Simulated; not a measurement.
Ga2SbAs as one 8-atom ordering on the zincblende lattice, 8 atoms and 112 valence electrons in a cell of about 205 Å³, was run 6 times, each time on 4 threads of Arm Neoverse V2, on a shared host. The times are single readings and vary with the host's load.

| run | k mesh | irreducible k | cutoff (eV) | plane waves | bands | SCF iterations | wall time | peak host memory (GiB) |
| --- | --- | --- | --- | --- | --- | --- | --- | --- |
| relaxation, PBE | 6×4×4 | 36 | 420 | 4173 | 68 | 45 | 74 s | 0.82 |
| relaxation, r2SCAN | 6×4×4 | 36 | 500 | 5221 | 68 | 33 | 110 s | 1.2 |
| bands, PBE | 6×4×4 | 36 | 420 | 3969 | 62 | 7 | 39 s | 1.3 |
| single point, r2SCAN | 6×4×4 | 36 | 500 | 5221 | 62 | 8 | 29 s | 1.1 |
| single point, HSE06 | 4×2×4 | 18 | 420 | 3969 | 62 | 29 | 4.2 min | 4.5 |
| single point, PBE+SOC | 6×4×4 | 36 | 420 | 3969 | 124 | 10 | 2.7 min | 3.1 |

The slowest run (single point, HSE06) took about 9 times as long as the quickest (single point, r2SCAN).

Only the levels marked +SOC include spin-orbit coupling.

Small gaps with spin-orbit coupling can be splittings of inverted bands, not the fundamental gap; semilocal functionals often invert bands that the real crystal keeps in order.
